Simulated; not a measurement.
All numbers below come from DFT PBE, scalar-relativistic, plane waves, PAW. Settings: cutoff 420 eV, Γ-centred meshes spaced at most about 0.3 Å⁻¹, and about 0.25 Å⁻¹ or finer for metals (2π included), Gaussian smearing. Spin is collinear in cells that carry moments; the others ran without spin or lost their moments.

Each guess is relaxed in cell and atoms at zero pressure, on a coarse mesh first where it starts far from rest and then on a converged one. The steps can't lower the symmetry of the start, but it can rise. Energies are static (0 K, no zero-point motion).

Two unrelaxed guesses for Lu₄ZrO:

A.

```yaml
crystal:
  lattice:
    - [0.00000, 4.02124, 4.02124]
    - [4.02124, 0.00000, 4.02124]
    - [4.02124, 4.02124, 0.00000]
  atoms:
    - { symbol: Lu, position: [0.87536, 0.37488, 0.37488] }
    - { symbol: Lu, position: [0.37488, 0.37488, 0.37488] }
    - { symbol: Lu, position: [0.37488, 0.87536, 0.37488] }
    - { symbol: Lu, position: [0.37488, 0.37488, 0.87536] }
    - { symbol: Zr, position: [0.75000, 0.75000, 0.75000] }
    - { symbol: O, position: [0.00000, 0.00000, 0.00000] }
```

B.

```yaml
crystal:
  lattice:
    - [2.81905, -4.74581, 0.00000]
    - [2.81905, 4.74581, 0.00000]
    - [0.00000, 0.00000, 4.45807]
  atoms:
    - { symbol: Lu, position: [0.16640, 0.83360, 0.00000] }
    - { symbol: Lu, position: [0.83360, 0.16640, 0.00000] }
    - { symbol: Lu, position: [0.00000, 0.50000, 0.50000] }
    - { symbol: Lu, position: [0.50000, 0.00000, 0.50000] }
    - { symbol: Zr, position: [0.50000, 0.50000, 0.00000] }
    - { symbol: O, position: [0.00000, 0.00000, 0.50000] }
```

Question: Where do they end, and which end is lower?

Answer: B ends lower, by 0.93 eV/atom. A: F-43m at 21.7 Å³/atom → F-43m at 27.0 Å³/atom; B: Cmmm at 19.9 Å³/atom → Cmmm at 23.6 Å³/atom. Counting Lu or Zr atoms around O (for each partner element, those within 1.25 times its shortest distance or 1.15 times the sum of covalent radii, where it is the nearest in units of that sum or under 1.3; a plus sign parts groups by distance over the sum of covalent radii; the shortest distance is added where it exceeds 1.18 times the sum of covalent radii), the end of A has O 12 from 3.6 Å and the end of B has O 4+4. End of A. Conventional cell: a = 8.655 Å. Around Lu lie 6 Lu at 3.03–3.08 Å, 3 Zr at 3.59 Å and 3 O at 3.59 Å; Zr is surrounded by 12 Lu at 3.59 Å and 4 O at 3.75 Å; O is surrounded by 12 Lu at 3.59 Å and 4 Zr at 3.75 Å (long against the sum of covalent radii). End of B. Conventional cell: a = 6.317 Å, b = 7.939 Å, c = 5.651 Å. Lu on a site of symmetry m2m has 1 Zr at 2.64 Å, 1 Lu at 2.65 Å, 2 O at 3.12 Å, 6 Lu at 3.30–3.42 Å and 2 Zr at 3.43 Å; Zr has 2 Lu at 2.64 Å, 4 Lu at 3.43 Å and 8 Lu at 3.80 Å; O is surrounded by 4 Lu at 2.54 Å and 4 Lu at 3.12 Å; 1 more site not described.

Ends held by symmetry can be saddle points. Another magnetic order may lie lower.
